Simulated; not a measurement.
ZrS2 in the fluorite structure, relaxed with r2SCAN in a PAW code. The symmetry is Fm-3m (No. 225, cubic); a = 6.257 Å in the conventional setting, 20.41 Å³ an atom. Around Zr lie 8 S at 2.71 Å; around S lie 4 Zr at 2.71 Å.

The axes x, y and z are those of this cell:
```yaml
crystal:
  lattice:
    - [0.00000, 3.12836, 3.12836]
    - [3.12836, 0.00000, 3.12836]
    - [3.12836, 3.12836, 0.00000]
  atoms:
    - { symbol: Zr, position: [0.00000, 0.00000, 0.00000] }
    - { symbol: S, position: [0.25000, 0.25000, 0.25000] }
    - { symbol: S, position: [0.75000, 0.75000, 0.75000] }
```

Unstrained: HSE06 gives an indirect gap of 0.586 eV, from X to Γ; the least direct gap is 0.641 eV at X. Meshes: HSE06 6×6×6. Strains are changes of length per length. After each strain the atoms were relaxed again with r2SCAN within the symmetry that the strain leaves, so tilts or polar shifts that break it weren't tested; points keep the names that they have in the unstrained zone. No spin polarisation. The prototype was imposed, so other structures may be more stable.

(1) Estimate what epitaxial -3.0 % in the xy plane, free normal strain +1.39 % does to the gap.

(2) Apply uniaxial -2.5 % along z, other directions held. How far does the gap move, against the unstrained cell?

(3) Estimate what isotropic +1.0 % on every length does to the gap.

(4) For epitaxial -1.0 % in the plane normal to [111], how far does the free direction move, and what happens to the gap?

(5) Apply isotropic +2.0 % on every length. How far does the gap move, against the unstrained cell?

(6) Order the strained cells by their HSE06 gap, smallest first.
A. isotropic +2.0 % on every length
B. epitaxial -3.0 % in the xy plane
C. isotropic +1.0 % on every length
D. epitaxial -1.0 % in the plane normal to [111]
E. uniaxial -2.5 % along z, other directions held

Results:

(1) HSE06: the gap goes from 0.586 to 0.053 eV (-0.533 eV); so small a gap is at the limit of these settings.

(2) HSE06: the gap goes from 0.586 to 0.197 eV (-0.389 eV).

(3) HSE06: the gap goes from 0.586 to 0.668 eV (+0.082 eV).

(4) The normal strain at zero normal stress is +2.01 %, 2.01 of the in-plane strain with the sign turned. HSE06: the gap goes from 0.586 to 0.590 eV (+0.004 eV).

(5) HSE06: the gap goes from 0.586 to 0.741 eV (+0.155 eV).

(6) B (0.05 eV), E (0.20 eV), D (0.59 eV), C (0.67 eV), A (0.74 eV).

The meshes of the hybrids are coarse, so their gaps aren't converged to the digits shown.

Cost: 6 timed runs behind this (HSE06 single point; inputs of 3 atoms) took 4.1 to 5.3 min of wall time each (median 5 min), on 2 threads (processor not recorded). Launch command: `dft run input.yaml --threads 2 --pin off --max-ram 2211MiB --backend cpu --events-out ev --progress --plain --runs-dir out`. The program was a development build.
